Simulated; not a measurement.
# ThSi2-type LaSi₂

Level of theory: DFT, PBE with spin–orbit coupling, two-component spinors; plane waves to 420 eV with PAW datasets, Γ-centred 10×10×10 mesh, 0.05 eV Gaussian smearing. The datasets are the program's generated set soft_2.

```
CELL_PARAMETERS angstrom
-2.16586 2.16586 6.95782
2.16586 -2.16586 6.95782
2.16586 2.16586 -6.95782
ATOMIC_POSITIONS crystal
La 0.00000 0.00000 0.00000
La 0.75000 0.25000 0.50000
Si 0.41515 0.41515 0.00000
Si 0.16515 0.66515 0.50000
Si 0.33485 0.83485 0.50000
Si 0.58485 0.58485 0.00000
```

The compound is reported in the structure type of the start.

**Question.** Which orbitals carry the states at the Fermi level, and how many states are there?

**Answer.** Within 0.1 eV of it: La 5d 35 %, Si 3p 34 %, Si 3s 16 % (shares among the projected shells). The density of states at the Fermi level is about 3.3 states/eV per cell, averaged over 0.3 eV.

Density of states (tetrahedra, averaged over 0.4 eV; states/eV per cell of 6 atoms; energy in eV from the Fermi level):

```
E (eV)   DOS
 -5.65   1.9
 -5.25   0.7
 -4.85   0.3
 -4.45   1.8
 -4.05   5.0
 -3.65   2.7
 -3.25   2.5
 -2.85   2.4
 -2.45   2.4
 -2.05   6.7
 -1.65   4.0
 -1.25   1.7
 -0.85   1.7
 -0.45   2.3
 -0.05   3.2
  0.35   3.2
  0.75   4.6
  1.15   5.1
  1.55   7.9
  1.95  16.0
  2.35  32.9
  2.75  15.1
  3.15   9.4
```

Timing: the run behind this (6 atoms in its input, 2 SCF iterations) needed 2.5 min of wall time on 4 threads of Intel Xeon 6975P-C (Granite Rapids), with a peak memory of 3.5 GiB. The command was `dft run input.yaml --threads 4 --pin off --max-ram 8192MiB --backend cpu --events-out ev --progress --plain --runs-dir out`. The host was shared, and the program was a development build.
